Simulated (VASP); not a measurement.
ZnSnP2 (II-IV-V2 ordering on zincblende lattice): a PBE single-point calculation in VASP

INCAR

```
NELM = 120
ISIF = 2
NSW = 0
EDIFF = 1E-7
IBRION = -1
ENCUT = 520
NBANDS = 26
LWAVE = .FALSE.
SIGMA = 0.02
GGA = PE
ISMEAR = -1
LREAL = .FALSE.
LCHARG = .FALSE.
LASPH = .TRUE.
PREC = Accurate
```

KPOINTS

```
KPOINTS created by Atomic Simulation Environment
0
Gamma
8 8 8
0 0 0
```

KPOINTS_OPT

```
special points
11
Reciprocal
0.0000000000 0.0000000000 0.0000000000 1
0.5000000000 0.0000000000 0.0000000000 1
0.5000000000 0.1875345112 -0.1875345112 1
0.8124654888 0.5000000000 0.1875345112 1
0.5000000000 0.5000000000 0.5000000000 1
0.3437672556 0.0000000000 -0.3437672556 1
0.6562327444 0.3437672556 0.0000000000 1
0.5000000000 0.5000000000 0.0000000000 1
0.6562327444 0.6562327444 0.1875345112 1
0.8124654888 0.3437672556 0.3437672556 1
0.0500000000 0.0500000000 0.0500000000 1
```

POSCAR

```
Zn Sn P
 1.0000000000000000
     2.0009372089897166    1.1552416362252345    6.5296275062440090
    -2.0009372089897166    1.1552416362252345    6.5296275062440090
     0.0000000000000000   -2.3104832725000186    6.5296275062352427
 Zn  Sn  P
   1   1   2
Cartesian
  2.0009372089897166  1.1552416362247966  6.7028844412836843
  0.0000000000000000 -0.0000000000243855  9.6406321235401826
 -0.0000000000000000 -0.0000000000181677  7.1824297475127938
  0.0000000000000000 -0.0000000000437200 17.2842256016730467
```

VASP ran with the recommended PBE PAW datasets (36 valence electrons in the cell).

Command

```
mpirun -np 1 vasp_std
```

From OUTCAR

```
k-points           NKPTS =     65   k-points in BZ     NKDIM =     65   number of bands    NBANDS=     26

   NELECT =      36.0000    total number of electrons

   dimension x,y,z NGX =    54 NGY =   54 NGZ =   54
   dimension x,y,z NGXF=   108 NGYF=  108 NGZF=  108

  energy-cutoff  :      520.00
  volume of cell :       90.56
      direct lattice vectors                 reciprocal lattice vectors
     2.000937209  1.155241636  6.529627506     0.249882904  0.144269962  0.051049364
    -2.000937209  1.155241636  6.529627506    -0.249882904  0.144269962  0.051049364
     0.000000000 -2.310483273  6.529627506     0.000000000 -0.288539923  0.051049364

 k-points in reciprocal lattice and weights: KPOINTS created by Atomic Simulation Env
   0.00000000  0.00000000  0.00000000       0.002
   0.12500000 -0.00000000  0.00000000       0.012
   0.25000000 -0.00000000  0.00000000       0.012
   0.37500000 -0.00000000  0.00000000       0.012
   0.50000000 -0.00000000  0.00000000       0.006
   0.12500000  0.12500000  0.00000000       0.012
   0.25000000  0.12500000  0.00000000       0.023
   0.37500000  0.12500000  0.00000000       0.023
   ...

 E-fermi :   5.0613

 k-point     1 :       0.0000    0.0000    0.0000
  band No.  band energies     occupation
      1     -17.0878      2.00000
      2     -17.0878      2.00000
      3     -17.0622      2.00000
      4     -17.0051      2.00000
      5     -17.0051      2.00000
      6      -7.8218      2.00000
      7      -5.6767      2.00000
      8      -2.0006      2.00000
      9      -2.0006      2.00000
     10      -1.9950      2.00000
     11      -1.7762      2.00000
     12      -1.7136      2.00000
     13      -1.7136      2.00000
     14       3.1295      2.00000
     15       3.1295      2.00000
     16       4.4474      2.00000
     17       4.8853      1.99970
     18       5.0540      1.18135
     19       5.0540      1.18135
     20       6.8456      0.00000
     21       7.6575      0.00000
     22       7.6575      0.00000
     23       8.4801      0.00000
     24      10.0055      0.00000
     25      10.0055      0.00000
     26      11.8355      0.00000

 k-point     2 :       0.1250   -0.0000    0.0000
  band No.  band energies     occupation
      1     -17.0905      2.00000
      2     -17.0832      2.00000
      3     -17.0586      2.00000
      4     -17.0073      2.00000
      5     -17.0053      2.00000
      6      -7.6613      2.00000
      7      -5.5939      2.00000
      8      -2.0238      2.00000
      9      -1.9765      2.00000
     10      -1.9684      2.00000
     11      -1.7644      2.00000
     12      -1.7148      2.00000
     13      -1.6310      2.00000
     14       2.0016      2.00000
     15       2.9013      2.00000
     16       3.8230      2.00000
     17       4.2076      2.00000
     18       4.7092      2.00000
     19       5.8732      0.00000
     20       7.4245      0.00000
     21       7.7649      0.00000
     22       8.1335      0.00000
     23       8.8463      0.00000
     24       9.8227      0.00000
     25      10.4984      0.00000
     26      12.3355      0.00000

 k-point     3 :       0.2500   -0.0000    0.0000
  band No.  band energies     occupation
      1     -17.0970      2.00000
      2     -17.0723      2.00000
      3     -17.0501      2.00000
      4     -17.0126      2.00000
      5     -17.0056      2.00000
      6      -7.1982      2.00000
      7      -5.4019      2.00000
      8      -2.0924      2.00000
      9      -1.9190      2.00000
     10      -1.8925      2.00000
     11      -1.7830      2.00000
     12      -1.7141      2.00000
     13      -1.4956      2.00000
     14       0.7093      2.00000
     15       2.2316      2.00000
     16       2.4489      2.00000
     17       3.4332      2.00000
     18       4.0805      2.00000
     19       6.3345      0.00000
     20       7.5652      0.00000
     21       8.3496      0.00000
     22       9.0413      0.00000
     23       9.4163      0.00000
     24      10.4229      0.00000
     25      11.6261      0.00000
     26      11.8464      0.00000

 k-point     4 :       0.3750   -0.0000    0.0000
  band No.  band energies     occupation
      1     -17.1036      2.00000
      2     -17.0618      2.00000
      3     -17.0421      2.00000
      4     -17.0173      2.00000
      5     -17.0054      2.00000
      6      -6.5145      2.00000
      7      -5.3036      2.00000
      8      -2.3959      2.00000
      9      -1.9120      2.00000
     10      -1.8677      2.00000
     11      -1.7756      2.00000
     12      -1.7032      2.00000
     13      -1.4510      2.00000
     14       0.4063      2.00000
     15       1.0258      2.00000
     16       2.0843      2.00000
     17       2.4415      2.00000
     18       3.5848      2.00000
     19       6.2124      0.00000
     20       7.8931      0.00000
     21       8.1632      0.00000
     22       9.6713      0.00000
     23       9.7647      0.00000
     24      10.4416      0.00000
     25      11.9003      0.00000
     26      12.5208      0.00000

 k-point     5 :       0.5000   -0.0000    0.0000
  band No.  band energies     occupation
      1     -17.1064      2.00000
      2     -17.0577      2.00000
      3     -17.0391      2.00000
      4     -17.0190      2.00000
      5     -17.0051      2.00000
      6      -5.9845      2.00000
      7      -5.4648      2.00000
      8      -2.7040      2.00000
      9      -1.9440      2.00000
     10      -1.8506      2.00000
     11      -1.7648      2.00000
     12      -1.6931      2.00000
     13      -1.2598      2.00000
     14       0.0370      2.00000
     15       1.3228      2.00000
     16       1.5855      2.00000
     17       1.9508      2.00000
     18       3.4012      2.00000
     19       6.1399      0.00000
     20       7.9661      0.00000
     21       8.0700      0.00000
     22       9.8512      0.00000
     23       9.9935      0.00000
     24      10.1566      0.00000
     25      11.3742      0.00000
     26      12.5649      0.00000

 k-point     6 :       0.1250    0.1250    0.0000
  band No.  band energies     occupation
      1     -17.0905      2.00000
      2     -17.0832      2.00000
      3     -17.0586      2.00000
      4     -17.0073      2.00000
      5     -17.0053      2.00000
      6      -7.6527      2.00000
      7      -5.6200      2.00000
      8      -2.0483      2.00000
      9      -1.9990      2.00000
     10      -1.9763      2.00000
     11      -1.7368      2.00000
     12      -1.7142      2.00000
     13      -1.5500      2.00000
     14       2.0246      2.00000
     15       2.8545      2.00000
     16       3.5937      2.00000
     17       4.3948      2.00000
     18       4.8281      1.99998
     19       5.7053      0.00000
     20       7.5509      0.00000
     21       7.8228      0.00000
     22       8.0112      0.00000
     23       8.8448      0.00000
     24       9.8877      0.00000
     25      10.5279      0.00000
     26      12.0696      0.00000

 k-point     7 :       0.2500    0.1250    0.0000
  band No.  band energies     occupation
      1     -17.0938      2.00000
      2     -17.0770      2.00000
      3     -17.0523      2.00000
      4     -17.0109      2.00000
      5     -17.0058      2.00000
      6      -7.3325      2.00000
      7      -5.4975      2.00000
      8      -2.0918      2.00000
      9      -1.9720      2.00000
     10      -1.9262      2.00000
     11      -1.7500      2.00000
     12      -1.7149      2.00000
     13      -1.3838      2.00000
     14       1.0835      2.00000
     15       2.1969      2.00000
     16       2.7232      2.00000
     17       3.7019      2.00000
     18       4.2990      2.00000
     19       6.4619      0.00000
     20       7.5266      0.00000
     21       8.2793      0.00000
     22       8.7008      0.00000
     23       9.4449      0.00000
     24       9.9068      0.00000
     25      11.0778      0.00000
     26      11.8628      0.00000

 k-point     8 :       0.3750    0.1250    0.0000
  band No.  band energies     occupation
      1     -17.0984      2.00000
      2     -17.0683      2.00000
      3     -17.0441      2.00000
      4     -17.0153      2.00000
      5     -17.0064      2.00000
      6      -6.7449      2.00000
      7      -5.3397      2.00000
      8      -2.2421      2.00000
      9      -1.8979      2.00000
     10      -1.8582      2.00000
     11      -1.7992      2.00000
     12      -1.6988      2.00000
     13      -1.4328      2.00000
     14       0.5768      2.00000
     15       1.2345      2.00000
     16       1.9210      2.00000
     17       2.7966      2.00000
     18       3.6009      2.00000
     19       6.9523      0.00000
     20       7.5671      0.00000
     21       8.7918      0.00000
     22       9.0464      0.00000
     23       9.7520      0.00000
     24      10.1204      0.00000
     25      11.3011      0.00000
     26      12.2391      0.00000

 ...

  Total        1.0946430      1.0946430      1.1385224      0.0000000     -0.0000000      0.0000000
  in kB       19.3658753     19.3658753     20.1421687      0.0000000     -0.0000000      0.0000000
  external PRESSURE =      19.6246398 kB  Pullay stress =       0.0000000 kB

 POSITION                                       TOTAL-FORCE (eV/Angst)
 -----------------------------------------------------------------------------------
      0.00000     -0.00000      0.17326         0.000000     -0.000000      0.021825
      0.00000     -0.00000      9.64063         0.000000      0.000000     -0.013006
      0.00000     -0.00000      7.18243         0.000000      0.000000     -0.139281
      0.00000     -0.00000     17.28423         0.000000     -0.000000      0.130463
 -----------------------------------------------------------------------------------
    total drift:                                0.000000     -0.000000     -0.000482

  FREE ENERGIE OF THE ION-ELECTRON SYSTEM (eV)
  ---------------------------------------------------
  free  energy   TOTEN  =       -16.3163288396 eV

  energy  without entropy=      -16.3161549894  energy(sigma->0) =      -16.31624191
```

```json
{
 "gap between bands v and c": "-0.01 eV (bands overlap: a metal)",
 "least direct gap": "0.00 eV",
 "pressure": "2.0 GPa",
 "largest force": "0.14 eV/Å"
}
```

Band v is the last that the valence electrons fill when counted band by band, and c is the next.

The run took about 8.9 min on one core of a shared host (Intel Xeon Platinum 8488C) and held 0.5 GiB at most.
